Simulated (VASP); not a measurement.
# HfB3 (R-3c) in VASP: a series of runs

Runs on HfB3. Level: PBE. Tasks: single point, relaxation of cell and atoms.

Everything below comes from runs of VASP 6.6.1. Logs are shortened: lines on timing, memory, paths and dates and some standing lists are left out, and cuts for length are marked.

## 1. The crystal as given

Symmetry: R-3c, No. 167, trigonal system. The conventional cell has a = 5.300 Å, b = 5.300 Å, c = 10.000 Å, α = 90.00°, β = 90.00°, γ = 120.00°. Hf (site symmetry -3) is surrounded by 12 B at 2.42 to 2.68 Å. B (site symmetry 2) has 2 B at 1.68 Å as nearest neighbours.

The cell was built by a generator and needn't be a form met in nature.

## 2. Single point, PBE

File INCAR:

```
PREC     = Accurate       # precision mode
ENCUT    = 520            # plane-wave cutoff, eV
EDIFF    = 1E-7           # SCF threshold, eV
ISMEAR   = 0              # smearing method
SIGMA    = 0.1            # smearing width, eV
LREAL    = False          # projectors in reciprocal space
LASPH    = True           # aspherical terms in the spheres
NELM     = 80             # most SCF steps
ALGO     = Normal         # electronic algorithm
ISIF     = 2              # what is computed and relaxed
LWAVE    = False          # write WAVECAR
LCHARG   = False          # write CHGCAR
GGA      = PE             # functional
NBANDS   = 29             # bands
```

File KPOINTS:

```
Automatic mesh
0
Gamma
  9 9 9
```

File POSCAR:

```
HfB3
1.0
    2.6500952043      1.5300331796      3.3332481497
   -2.6500952043      1.5300331796      3.3332481497
    0.0000000000     -3.0600663591      3.3332481497
Hf B
2 6
Direct
    0.5000000000      0.5000000000      0.5000000000
    0.0000000000      0.0000000000      0.0000000000
    0.9335259769      0.5664740231      0.7500000000
    0.7500000000      0.9335259769      0.5664740231
    0.5664740231      0.7500000000      0.9335259769
    0.0664740231      0.4335259769      0.2500000000
    0.2500000000      0.0664740231      0.4335259769
    0.4335259769      0.2500000000      0.0664740231
```

Potentials or basis: VASP PAW PBE potentials, release 64 (Hf_pv, B).

Launch:

```
cat potpaw_PBE.64/Hf_pv/POTCAR potpaw_PBE.64/B/POTCAR > POTCAR
mpirun -np 1 vasp_std > vasp.out
```

OUTCAR:

```text
PREC = Accurate
   ENCUT = 520
   EDIFF = 1E-7
   ISMEAR = 0
   LREAL = False
   LASPH = True
   NELM = 80
   ISIF = 2
   GGA = PE

 ion  position               nearest neighbor table
   1  0.500  0.500  0.500-   8 2.42   5 2.42   6 2.42   3 2.42   4 2.42   7 2.42   8 2.68   5 2.68
                             3 2.68   6 2.68   4 2.68   7 2.68   2 3.48   2 3.48   2 3.48   2 3.48
   2  0.000  0.000  0.000-   4 2.42   7 2.42   3 2.42   6 2.42   5 2.42   8 2.42   7 2.68   4 2.68
                             3 2.68   6 2.68   8 2.68   5 2.68   1 3.48   1 3.48   1 3.48   1 3.48
   3  0.934  0.566  0.750-   4 1.68   5 1.68   1 2.42   2 2.42   2 2.68   1 2.68
   4  0.750  0.934  0.566-   5 1.68   3 1.68   2 2.42   1 2.42   2 2.68   1 2.68
   5  0.566  0.750  0.934-   4 1.68   3 1.68   1 2.42   2 2.42   1 2.68   2 2.68
   6  0.066  0.434  0.250-   7 1.68   8 1.68   2 2.42   1 2.42   2 2.68   1 2.68
   7  0.250  0.066  0.434-   8 1.68   6 1.68   2 2.42   1 2.42   2 2.68   1 2.68
   8  0.434  0.250  0.066-   7 1.68   6 1.68   1 2.42   2 2.42   1 2.68   2 2.68

  LATTYP: Found a trigonal (rhomboedric) cell.
 ALAT       =     4.5248811421
 COS(alpha) =     0.3139771263

  Lattice vectors:

 A1 = (   2.6500952043,   1.5300331796,   3.3332481497)
 A2 = (  -2.6500952043,   1.5300331796,   3.3332481497)
 A3 = (   0.0000000000,  -3.0600663591,   3.3332481497)

Analysis of symmetry for initial positions (statically):
=====================================================================
 Subroutine PRICEL returns:
 Original cell was already a primitive cell.

 Routine SETGRP: Setting up the symmetry group for a
 trigonal (rhombohedral) supercell.

 Subroutine GETGRP returns: Found 12 space group operations
 (whereof  6 operations were pure point group operations)
 out of a pool of 12 trial point group operations.

The static configuration has the point symmetry S_6 .
 The point group associated with its full space group is D_3d.

Analysis of symmetry for dynamics (positions and initial velocities):
=====================================================================
 Subroutine PRICEL returns:
 Original cell was already a primitive cell.

 Routine SETGRP: Setting up the symmetry group for a
 trigonal (rhombohedral) supercell.

 Subroutine GETGRP returns: Found 12 space group operations
 (whereof  6 operations were pure point group operations)
 out of a pool of 12 trial point group operations.

The dynamic configuration has the point symmetry S_6 .
 The point group associated with its full space group is D_3d.

 Subroutine INISYM returns: Found 12 space group operations
 (whereof  6 operations are pure point group operations),
 and found     1 'primitive' translations

----------------------------------------------------------------------------------------

                                     Primitive cell

  volume of cell :      81.0926

  direct lattice vectors                    reciprocal lattice vectors
     2.650095204  1.530033180  3.333248150     0.188672467  0.108930100  0.100002556
    -2.650095204  1.530033180  3.333248150    -0.188672467  0.108930100  0.100002556
     0.000000000 -3.060066359  3.333248150     0.000000000 -0.217860199  0.100002556

  length of vectors
     4.524881142  4.524881142  4.524881142     0.239715618  0.239715618  0.239715618

  position of ions in fractional coordinates (direct lattice)
     0.500000000  0.500000000  0.500000000
     0.000000000  0.000000000  0.000000000
     0.933525977  0.566474023  0.750000000
     0.750000000  0.933525977  0.566474023
     0.566474023  0.750000000  0.933525977
     0.066474023  0.433525977  0.250000000
     0.250000000  0.066474023  0.433525977
     0.433525977  0.250000000  0.066474023

  ion indices of the primitive-cell ions
   primitive index   ion index
                 1           1
                 2           2
                 3           3
                 4           4
                 5           5
                 6           6
                 7           7
                 8           8

----------------------------------------------------------------------------------------

 KPOINTS: Automatic mesh

Automatic generation of k-mesh.
 Grid dimensions read from file:
 generate k-points for:    9    9    9

 Generating k-lattice:

  Cartesian coordinates                     Fractional coordinates (reciprocal lattice)
     0.020963607  0.012103344  0.011111395     0.111111111  0.000000000  0.000000000
    -0.020963607  0.012103344  0.011111395     0.000000000  0.111111111  0.000000000
     0.000000000 -0.024206689  0.011111395     0.000000000  0.000000000  0.111111111

  Length of vectors
     0.026635069  0.026635069  0.026635069

  Shift w.r.t. Gamma in fractional coordinates (k-lattice)
     0.000000000  0.000000000  0.000000000

 Subroutine IBZKPT returns following result:
 ===========================================

 Found     85 irreducible k-points:

 Following reciprocal coordinates:
            Coordinates               Weight
  0.000000  0.000000  0.000000      1.000000
  0.111111  0.000000  0.000000      6.000000
  0.222222  0.000000 -0.000000      6.000000
  0.333333  0.000000  0.000000      6.000000
  0.444444  0.000000 -0.000000      6.000000
  0.111111  0.111111  0.000000      6.000000
[... 16 lines left out ...]
 -0.333333  0.333333  0.000000      6.000000
  0.444444  0.444444 -0.000000      6.000000
 [... further k-points ...]
   k-points           NKPTS =     85   k-points in BZ     NKDIM =     85   number of bands    NBANDS=     29
   number of dos      NEDOS =    301   number of ions     NIONS =      8
   total plane-waves  NPLWV =  46656
   dimension x,y,z NGX =    36 NGY =   36 NGZ =   36
   dimension x,y,z NGXF=    72 NGYF=   72 NGZF=   72
   ions per type =               2   6
   NGX,Y,Z   is equivalent  to a cutoff of  13.23, 13.23, 13.23 a.u.
   NGXF,Y,Z  is equivalent  to a cutoff of  26.45, 26.45, 26.45 a.u.
 SYSTEM =  unknown system
   PREC   = accura    normal or accurate (medium, high low for compatibility)
   ISTART =      0    job   : 0-new  1-cont  2-samecut
   ICHARG =      2    charge: 1-file 2-atom 10-const
   ISPIN  =      1    spin polarized calculation?
   LNONCOLLINEAR =      F non collinear calculations
   LSORBIT =      F    spin-orbit coupling
   LASPH  =      T    aspherical Exc in radial PAW
   ENCUT  =  520.0 eV  38.22 Ry    6.18 a.u.   8.41  8.41  8.41*2*pi/ulx,y,z
   NELM   =     80;   NELMIN=  2; NELMDL= -5     # of ELM steps
   EDIFF  = 0.1E-06   stopping-criterion for ELM
   LREAL  =      F    real-space projection
[... 7 lines left out ...]
   TEBEG  =    0.0;   TEEND  =   0.0 temperature during run
   PSTRESS=    0.0 pullay stress
   NELECT =      38.0000    total number of electrons
   NUPDOWN=      -1.0000    fix difference up-down
   EMIN   =  10.00;   EMAX   =-10.00  energy-range for DOS
   EFERMI =   0.00;   METHOD = LEGACY
   ISMEAR =     0;   SIGMA  =   0.10  broadening in eV -4-tet -1-fermi 0-gaus
   EFERMI_NEDOS =   21; number of points for ismear=-14 and -15
   IALGO  =     38    algorithm
   IMIX   =      4    mixing-type and parameters
     AMIX     =   0.40;   BMIX     =  1.00
     AMIX_MAG =   1.60;   BMIX_MAG =  1.00
  volume/ion in A,a.u.               =      10.14        68.40
  Fermi-wavevector in a.u.,A,eV,Ry     =   1.271576  2.402930 21.999332  1.616905
  Thomas-Fermi vector in A             =   2.404501
   LORBIT       =      0    0 simple, 1 ext, 2 COOP (PROOUT), +10 PAW based schemes
   GGA     = PE    functional components
   LHFCALC =     F    Hartree Fock is set to
   AEXX    =    0.0000 exact exchange contribution
   IVDW    =     0    specifies the selected vdW correction
   LEPSILON=     F    determine dielectric tensor
   LRPA    =     F    only Hartree local field effects (RPA)
 non-spin polarized calculation
 Gauss-broadening in eV      SIGMA  =   0.10
  energy-cutoff  :      520.00
  volume of cell :       81.09
 maximum number of plane-waves:      2204
 NGX is ok and might be reduce to    36
   NGX = 17   NGY = 17   NGZ = 17

 number of electron      38.0000003 magnetization

 Free energy of the ion-electron system (eV)
  ---------------------------------------------------
  ext. energy  EPLUGINS =         0.00000000
  ---------------------------------------------------
  free energy    TOTEN  =       -57.30255218 eV

  energy without entropy =      -57.29548026  energy(sigma->0) =      -57.29901622

 E-fermi :   6.6283     XC(G=0): -12.0270

 val. band max:        6.6278244952   @ k =  -0.3333  -0.3333   0.1111
 cond. band min:       6.6324065950   @ k =  -0.3333   0.4444   0.2222
 fundamental gap:      0.0045820998
 Fermi energy:         6.6282768551

 k-point     1 :       0.0000    0.0000    0.0000
  band No.  band energies     occupation
      1     -24.0302      2.00000
      2     -23.9451      2.00000
      3     -23.9412      2.00000
      4     -23.9412      2.00000
      5     -23.7516      2.00000
      6     -23.7516      2.00000
[... 21 lines left out ...]
     28      12.1881      0.00000
     29      13.0824      0.00000

 k-point     2 :       0.1111    0.0000    0.0000
  band No.  band energies     occupation
      1     -24.0287      2.00000
      2     -23.9487      2.00000
      3     -23.9367      2.00000
      4     -23.9356      2.00000
      5     -23.7587      2.00000
      6     -23.7574      2.00000
[... 21 lines left out ...]
     28      12.0866      0.00000
     29      12.7687      0.00000

 k-point     3 :       0.2222    0.0000   -0.0000
  band No.  band energies     occupation
      1     -24.0240      2.00000
      2     -23.9588      2.00000
      3     -23.9233      2.00000
      4     -23.9194      2.00000
      5     -23.7785      2.00000
      6     -23.7741      2.00000
[... 638 lines left out ...]
      5     -23.7901      2.00000
      6     -23.7647      2.00000
[... 21 lines left out ...]
     28      11.1431      0.00000
     29      11.7681      0.00000

 k-point    24 :       0.4444    0.4444   -0.0000
  band No.  band energies     occupation
      1     -24.0592      2.00000
      2     -24.0441      2.00000
      3     -23.9758      2.00000
      4     -23.8367      2.00000
      5     -23.7689      2.00000
      6     -23.7371      2.00000
[... 21 lines left out ...]
     28      11.3595      0.00000
     29      11.3796      0.00000

 [... further k-points ...]
[... 5 lines left out ...]
  --------------------------------------------------------------------------------------
  -------------------------------------------------------------------------------------
  Total        0.0910847      0.0910847     -0.2004906      0.0000000     -0.0000000      0.0000000
  in kB        1.7995959      1.7995959     -3.9611688      0.0000000     -0.0000000      0.0000000
  external PRESSURE =      -0.1206590 kB  Pullay stress =       0.0000000 kB

 VOLUME and BASIS-vectors are now :
 -----------------------------------------------------------------------------
  energy-cutoff  :      520.00
  volume of cell :       81.09
      direct lattice vectors                 reciprocal lattice vectors
     2.650095204  1.530033180  3.333248150     0.188672467  0.108930100  0.100002556
    -2.650095204  1.530033180  3.333248150    -0.188672467  0.108930100  0.100002556
     0.000000000 -3.060066359  3.333248150     0.000000000 -0.217860199  0.100002556

 POSITION                                       TOTAL-FORCE (eV/Angst)
 -----------------------------------------------------------------------------------
      0.00000      0.00000      4.99987        -0.000000     -0.000000      0.000000
      0.00000      0.00000      0.00000        -0.000000      0.000000      0.000000
      0.97272      0.00000      7.49981         0.003950     -0.000000      0.000000
     -0.48636      0.84240      7.49981        -0.001975      0.003420      0.000000
     -0.48636     -0.84240      7.49981        -0.001975     -0.003420      0.000000
     -0.97272      0.00000      2.49994        -0.003950     -0.000000     -0.000000
      0.48636     -0.84240      2.49994         0.001975     -0.003420      0.000000
      0.48636      0.84240      2.49994         0.001975      0.003420      0.000000
 -----------------------------------------------------------------------------------
    total drift:                                0.000000     -0.000000      0.000000

  FREE ENERGIE OF THE ION-ELECTRON SYSTEM (eV)
  ---------------------------------------------------
  free  energy   TOTEN  =       -57.3025521844 eV

  energy  without entropy=      -57.2954802637  energy(sigma->0) =      -57.29901622
```

Run time: 3.4 min. Hardware: 1 thread of AMD EPYC 7R13 (Zen 3), shared host; peak memory 0.26 GiB.

Results:

```yaml
Free_energy: -57.3026 eV
Pressure: 0.0 GPa
Largest_force: 0.004 eV/Å
Band_gap_on_the_k_mesh: none (metal or under the smearing width)
```

Forces on the atoms (eV/Å):
```
Hf   0.000  0.000  0.000
Hf   0.000  0.000  0.000
B    0.004  0.000  0.000
B   -0.002  0.003  0.000
B   -0.002 -0.003  0.000
B   -0.004  0.000  0.000
B    0.002 -0.003  0.000
B    0.002  0.003  0.000
```

Stress tensor (GPa, compression positive):
```
 0.18  0.00  0.00
 0.00  0.18  0.00
 0.00  0.00 -0.40
```

The run has no spin-orbit coupling, so splittings on Hf are missing.

## 3. Relaxation of cell and atoms, PBE

File INCAR:

```
SYSTEM = HfB3
ALGO = Normal
EDIFF = 1E-6
EDIFFG = -0.01
ENCUT = 600
GGA = PE
IBRION = 2
ISIF = 3
ISMEAR = 0
LASPH = .TRUE.
LCHARG = .FALSE.
LREAL = .FALSE.
LWAVE = .FALSE.
NELM = 80
NSW = 100
PREC = Accurate
SIGMA = 0.1
```

File KPOINTS:

```
k-points
0
G
  9 9 9
  0 0 0
```

File POSCAR:

```
HfB3
1.0
    2.6518294324      1.5310344367      3.3248665219
   -2.6518294324      1.5310344367      3.3248665219
    0.0000000000     -3.0620688733      3.3248665219
Hf B
2 6
Direct
    0.5000000000      0.5000000000      0.5000000000
    0.0000000000      0.0000000000      0.0000000000
    0.9336888587      0.5663111413      0.7500000000
    0.7500000000      0.9336888587      0.5663111413
    0.5663111413      0.7500000000      0.9336888587
    0.0663111413      0.4336888587      0.2500000000
    0.2500000000      0.0663111413      0.4336888587
    0.4336888587      0.2500000000      0.0663111413
```

Potentials or basis: VASP PAW PBE potentials, release 64 (Hf_pv, B).

Launch:

```
cat potpaw_PBE.64/Hf_pv/POTCAR potpaw_PBE.64/B/POTCAR > POTCAR
mpirun -np 1 vasp_std > vasp.out
```

Wall time 4.1 min (1 thread of AMD EPYC 7R13 (Zen 3), shared host); peak memory 0.28 GiB.

It converged, with:

```yaml
Free_energy: -57.3078 eV
Relaxed_volume: 10.12 Å³/atom
Relaxed_cell: a = 4.520 Å, b = 4.520 Å, c = 4.520 Å, α = 71.84°, β = 71.84°, γ = 71.84°
Space_group_after_relaxing_to_0.05_Å: R-3c (No. 167)
Energy_gained_by_relaxing: 0.0 meV/atom
Ionic_steps: 3
Pressure_after_relaxing: 0.1 GPa
Band_gap_on_the_k_mesh: none (metal or under the smearing width)
```

The path:
| step | energy change (eV) | largest force (eV/Å) | pressure (GPa) | volume (Å³) |
| --- | --- | --- | --- | --- |
| 1 | 0.0000 | 0.0384 | -0.04 | 80.99 |
| 2 | 0.0000 | 0.0388 | 0.17 | 80.97 |
| 3 | -0.0001 | 0.0004 | 0.06 | 80.98 |

Final structure:
```xyz
8
Lattice="2.6516 1.5309 3.3249 -2.6516 1.5309 3.3249 0.0000 -3.0618 3.3249" Properties=species:S:1:pos:R:3 pbc="T T T"
Hf    0.0000    0.0000    4.9874
Hf    0.0000    0.0000    0.0000
B     0.9732    0.0000    7.4810
B    -0.4866    0.8428    7.4810
B    -0.4866   -0.8428    7.4810
B    -0.9732    0.0000    2.4937
B     0.4866   -0.8428    2.4937
B     0.4866    0.8428    2.4937
```

Levels at points of the mesh, in eV from the Fermi level:
```
           k point  band 16  band 17  band 18  band 19  band 20  band 21  band 22  band 23
(0.00, 0.00, 0.00)    -3.15    -1.96    -1.96    -1.26    -0.02    -0.02     1.59     2.54
```

Spin-orbit coupling is left out, which matters for the levels of Hf.
